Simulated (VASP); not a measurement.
# Hf (Fm-3m) in VASP: single point with PBE

Aim: the single point of Hf with PBE.

Everything below comes from runs of VASP 6.6.1. Logs are shortened: lines on timing, memory, paths and dates and some standing lists are left out, and cuts for length are marked.

## 1. Starting point

Symmetry: Fm-3m, No. 225, cubic system. The conventional cell has a = 4.485 Å, b = 4.485 Å, c = 4.485 Å, α = 90.00°, β = 90.00°, γ = 90.00°. Around Hf (site symmetry m-3m) lie 12 Hf at 3.17 Å.

This isn't the form of Hf at room conditions, which is hcp.

## 2. Single point, PBE

INCAR

```
SYSTEM = Hf
  PREC = Accurate
  ENCUT = 520
  EDIFF = 1E-7
  ISMEAR = -1
  SIGMA = 0.15
  LREAL = .FALSE.
  LASPH = .TRUE.
  NELM = 80
  ALGO = Normal
  ISIF = 2
  LWAVE = .FALSE.
  LCHARG = .FALSE.
  GGA = PE
  NBANDS = 11
```

KPOINTS

```
regular mesh
0
G
  13 13 13
  0 0 0
```

POSCAR

```
Hf
1.0
    0.0000000000      2.2424017020      2.2424017020
    2.2424017020      0.0000000000      2.2424017020
    2.2424017020      2.2424017020      0.0000000000
Hf
1
Direct
    0.0000000000      0.0000000000      0.0000000000
```

Potentials or basis: VASP PAW PBE potentials, release 64 (Hf_pv).

On the command line:

```console
$ cat potpaw_PBE.64/Hf_pv/POTCAR > POTCAR
$ mpirun -np 1 vasp_std > vasp.out
```

OUTCAR:

```text
SYSTEM = Hf
   PREC = Accurate
   ENCUT = 520
   EDIFF = 1E-7
   ISMEAR = -1
   LREAL = .FALSE.
   LASPH = .TRUE.
   NELM = 80
   ISIF = 2
   GGA = PE

 ion  position               nearest neighbor table
   1  0.000  0.000  0.000-

  LATTYP: Found a face centered cubic cell.
 ALAT       =     4.4848034040

  Lattice vectors:

 A1 = (   0.0000000000,   2.2424017020,   2.2424017020)
 A2 = (   2.2424017020,   0.0000000000,   2.2424017020)
 A3 = (   2.2424017020,   2.2424017020,   0.0000000000)

Analysis of symmetry for initial positions (statically):
=====================================================================
 Subroutine PRICEL returns:
 Original cell was already a primitive cell.

 Routine SETGRP: Setting up the symmetry group for a
 face centered cubic supercell.

 Subroutine GETGRP returns: Found 48 space group operations
 (whereof 48 operations were pure point group operations)
 out of a pool of 48 trial point group operations.

The static configuration has the point symmetry O_h .

Analysis of symmetry for dynamics (positions and initial velocities):
=====================================================================
 Subroutine PRICEL returns:
 Original cell was already a primitive cell.

 Routine SETGRP: Setting up the symmetry group for a
 face centered cubic supercell.

 Subroutine GETGRP returns: Found 48 space group operations
 (whereof 48 operations were pure point group operations)
 out of a pool of 48 trial point group operations.

The dynamic configuration has the point symmetry O_h .

 Subroutine INISYM returns: Found 48 space group operations
 (whereof 48 operations are pure point group operations),
 and found     1 'primitive' translations

----------------------------------------------------------------------------------------

                                     Primitive cell

  volume of cell :      22.5512

  direct lattice vectors                    reciprocal lattice vectors
     0.000000000  2.242401702  2.242401702    -0.222975214  0.222975214  0.222975214
     2.242401702  0.000000000  2.242401702     0.222975214 -0.222975214  0.222975214
     2.242401702  2.242401702  0.000000000     0.222975214  0.222975214 -0.222975214

  length of vectors
     3.171234899  3.171234899  3.171234899     0.386204400  0.386204400  0.386204400

  position of ions in fractional coordinates (direct lattice)
     0.000000000  0.000000000  0.000000000

  ion indices of the primitive-cell ions
   primitive index   ion index
                 1           1

----------------------------------------------------------------------------------------

 KPOINTS: regular mesh

Automatic generation of k-mesh.
 Grid dimensions read from file:
 generate k-points for:   13   13   13

 Generating k-lattice:

  Cartesian coordinates                     Fractional coordinates (reciprocal lattice)
    -0.017151940  0.017151940  0.017151940     0.076923077  0.000000000  0.000000000
     0.017151940 -0.017151940  0.017151940     0.000000000  0.076923077  0.000000000
     0.017151940  0.017151940 -0.017151940     0.000000000  0.000000000  0.076923077

  Length of vectors
     0.029708031  0.029708031  0.029708031

  Shift w.r.t. Gamma in fractional coordinates (k-lattice)
     0.000000000  0.000000000  0.000000000

 Subroutine IBZKPT returns following result:
 ===========================================

 Found     84 irreducible k-points:

 Following reciprocal coordinates:
            Coordinates               Weight
  0.000000  0.000000  0.000000      1.000000
  0.076923  0.000000  0.000000      8.000000
  0.153846  0.000000  0.000000      8.000000
  0.230769  0.000000  0.000000      8.000000
  0.307692  0.000000  0.000000      8.000000
  0.384615  0.000000  0.000000      8.000000
[... 16 lines left out ...]
  0.384615  0.153846  0.000000     24.000000
  0.461538  0.153846  0.000000     24.000000
 [... further k-points ...]
   k-points           NKPTS =     84   k-points in BZ     NKDIM =     84   number of bands    NBANDS=     11
   number of dos      NEDOS =    301   number of ions     NIONS =      1
   total plane-waves  NPLWV =  13824
   dimension x,y,z NGX =    24 NGY =   24 NGZ =   24
   dimension x,y,z NGXF=    48 NGYF=   48 NGZF=   48
   ions per type =               1
   NGX,Y,Z   is equivalent  to a cutoff of  12.58, 12.58, 12.58 a.u.
   NGXF,Y,Z  is equivalent  to a cutoff of  25.16, 25.16, 25.16 a.u.
 SYSTEM =  Hf
   PREC   = accura    normal or accurate (medium, high low for compatibility)
   ISTART =      0    job   : 0-new  1-cont  2-samecut
   ICHARG =      2    charge: 1-file 2-atom 10-const
   ISPIN  =      1    spin polarized calculation?
   LNONCOLLINEAR =      F non collinear calculations
   LSORBIT =      F    spin-orbit coupling
   LASPH  =      T    aspherical Exc in radial PAW
   ENCUT  =  520.0 eV  38.22 Ry    6.18 a.u.   5.90  5.90  5.90*2*pi/ulx,y,z
   NELM   =     80;   NELMIN=  2; NELMDL= -5     # of ELM steps
   EDIFF  = 0.1E-06   stopping-criterion for ELM
   LREAL  =      F    real-space projection
   EDIFFG = 0.1E-05   stopping-criterion for IOM
   NSW    =      0    number of steps for IOM
   IBRION =     -1    ionic relax: 0-MD 1-quasi-New 2-CG
   NFREE  =      0    steps in history (QN), initial steepest desc. (CG)
   ISIF   =      2    stress and relaxation
   ISYM   =      2    0-nonsym 1-usesym 2-fastsym
   POTIM  = 0.5000    time-step for ionic-motion
   TEBEG  =    0.0;   TEEND  =   0.0 temperature during run
   PSTRESS=    0.0 pullay stress
   NELECT =      10.0000    total number of electrons
   NUPDOWN=      -1.0000    fix difference up-down
   EMIN   =  10.00;   EMAX   =-10.00  energy-range for DOS
   EFERMI =   0.00;   METHOD = LEGACY
   ISMEAR =    -1;   SIGMA  =   0.15  broadening in eV -4-tet -1-fermi 0-gaus
   EFERMI_NEDOS =   21; number of points for ismear=-14 and -15
   IALGO  =     38    algorithm
   IMIX   =      4    mixing-type and parameters
     AMIX     =   0.40;   BMIX     =  1.00
     AMIX_MAG =   1.60;   BMIX_MAG =  1.00
  volume/ion in A,a.u.               =      22.55       152.18
  Fermi-wavevector in a.u.,A,eV,Ry     =   1.248393  2.359121 21.204486  1.558486
  Thomas-Fermi vector in A             =   2.382482
   LORBIT       =      0    0 simple, 1 ext, 2 COOP (PROOUT), +10 PAW based schemes
   GGA     = PE    functional components
   LHFCALC =     F    Hartree Fock is set to
   AEXX    =    0.0000 exact exchange contribution
   IVDW    =     0    specifies the selected vdW correction
   LEPSILON=     F    determine dielectric tensor
   LRPA    =     F    only Hartree local field effects (RPA)
 non-spin polarized calculation
  energy-cutoff  :      520.00
  volume of cell :       22.55
 maximum number of plane-waves:       620
   NGX = 11   NGY = 11   NGZ = 11

 number of electron      10.0000000 magnetization

 number of electron       9.9999999 magnetization

 Free energy of the ion-electron system (eV)
  ---------------------------------------------------
  ext. energy  EPLUGINS =         0.00000000
  ---------------------------------------------------
  free energy    TOTEN  =        -9.90781490 eV

  energy without entropy =       -9.79972364  energy(sigma->0) =       -9.85376927

 E-fermi :   4.6881     XC(G=0): -11.2490

 val. band max:        4.6628065651   @ k =   0.3077   0.0000   0.0000
 cond. band min:       4.6939528238   @ k =  -0.2308   0.0769   0.0000
 fundamental gap:      0.0311462587
 Fermi energy:         4.6881314205

 k-point     1 :       0.0000    0.0000    0.0000
  band No.  band energies     occupation
      1     -25.3527      2.00000
      2     -25.3527      2.00000
      3     -25.3527      2.00000
      4      -2.4977      2.00000
      5       6.0882      0.00018
      6       6.0882      0.00018
      7       6.0882      0.00018
      8       8.8495      0.00000
      9       8.8495      0.00000
     10      15.9741      0.00000
     11      17.7316      0.00000

 k-point     2 :       0.0769    0.0000    0.0000
  band No.  band energies     occupation
      1     -25.4009      2.00000
      2     -25.3589      2.00000
      3     -25.3589      2.00000
      4      -2.2933      2.00000
      5       5.8807      0.00070
      6       6.1854      0.00009
      7       6.1854      0.00009
      8       8.7443      0.00000
      9       8.7443      0.00000
     10      16.4279      0.00000
     11      17.7307      0.00000

 k-point     3 :       0.1538    0.0000    0.0000
  band No.  band energies     occupation
      1     -25.5322      2.00000
      2     -25.3758      2.00000
      3     -25.3758      2.00000
      4      -1.7127      2.00000
      5       5.3975      0.01752
      6       6.3960      0.00002
      7       6.3960      0.00002
      8       8.5773      0.00000
      9       8.5773      0.00000
     10      17.2246      0.00000
     11      17.7287      0.00000

 k-point     4 :       0.2308    0.0000    0.0000
  band No.  band energies     occupation
      1     -25.7126      2.00000
      2     -25.3995      2.00000
      3     -25.3995      2.00000
      4      -0.8622      2.00000
      5       4.9086      0.37387
      6       6.4672      0.00001
      7       6.4672      0.00001
      8       8.7245      0.00000
      9       8.7245      0.00000
     10      16.2631      0.00000
     11      17.7328      0.00000
[... 239 lines left out ...]
 k-point    22 :       0.3077    0.1538    0.0000
  band No.  band energies     occupation
      1     -25.7966      2.00000
      2     -25.4730      2.00000
      3     -25.4693      2.00000
      4       0.0570      2.00000
      5       4.2540      1.89510
      6       5.9425      0.00047
      7       7.0685      0.00000
      8       8.3195      0.00000
      9       9.9076      0.00000
     10      17.1494      0.00000
     11      17.7434      0.00000

 k-point    23 :       0.3846    0.1538    0.0000
  band No.  band energies     occupation
      1     -25.9406      2.00000
      2     -25.5075      2.00000
      3     -25.4925      2.00000
      4       0.9325      2.00000
      5       4.1318      1.95215
      6       5.4762      0.01040
      7       6.8898      0.00000
      8       9.4204      0.00000
      9      10.5771      0.00000
     10      15.6992      0.00000
     11      17.7348      0.00000

 k-point    24 :       0.4615    0.1538    0.0000
  band No.  band energies     occupation
      1     -26.0436      2.00000
      2     -25.5461      2.00000
      3     -25.4994      2.00000
      4       1.5437      2.00000
      5       4.2187      1.91617
      6       5.3515      0.02372
      7       6.6582      0.00000
      8      10.6240      0.00000
      9      11.0273      0.00000
     10      14.1254      0.00000
     11      17.5662      0.00000

 [... further k-points ...]

------------------------ aborting loop because EDIFF is reached ----------------------------------------

  FORCE on cell =-STRESS in cart. coord.  units (eV):
  Direction    XX          YY          ZZ          XY          YZ          ZX
  --------------------------------------------------------------------------------------
  -------------------------------------------------------------------------------------
  Total       -0.0025829     -0.0025829     -0.0025829      0.0000000      0.0000000     -0.0000000
  in kB       -0.1835023     -0.1835023     -0.1835023      0.0000000      0.0000000     -0.0000000
  external PRESSURE =      -0.1835023 kB  Pullay stress =       0.0000000 kB

 VOLUME and BASIS-vectors are now :
 -----------------------------------------------------------------------------
  energy-cutoff  :      520.00
  volume of cell :       22.55
      direct lattice vectors                 reciprocal lattice vectors
     0.000000000  2.242401702  2.242401702    -0.222975214  0.222975214  0.222975214
     2.242401702  0.000000000  2.242401702     0.222975214 -0.222975214  0.222975214
     2.242401702  2.242401702  0.000000000     0.222975214  0.222975214 -0.222975214

 POSITION                                       TOTAL-FORCE (eV/Angst)
 -----------------------------------------------------------------------------------
      0.00000      0.00000      0.00000        -0.000000     -0.000000     -0.000000
 -----------------------------------------------------------------------------------
    total drift:                                0.000000      0.000000     -0.000000

  FREE ENERGIE OF THE ION-ELECTRON SYSTEM (eV)
  ---------------------------------------------------
  free  energy   TOTEN  =        -9.9078149040 eV

  energy  without entropy=       -9.7997236403  energy(sigma->0) =       -9.85376927
```

Wall time 5.6 s (1 thread of Intel Xeon 6975P-C (Granite Rapids), shared host); peak memory 0.14 GiB.

Results:

| Quantity | Value |
| --- | --- |
| Free energy | -9.9078 eV |
| Pressure | 0.0 GPa |
| Band gap on the k mesh | none (metal or under the smearing width) |

Levels at points of the mesh, in eV from the Fermi level:
```tsv
k point	band 1	band 2	band 3	band 4	band 5	band 6	band 7	band 8	band 9	band 10
(0.00, 0.00, 0.00)	-30.04	-30.04	-30.04	-7.19	1.40	1.40	1.40	4.16	4.16	11.29
```
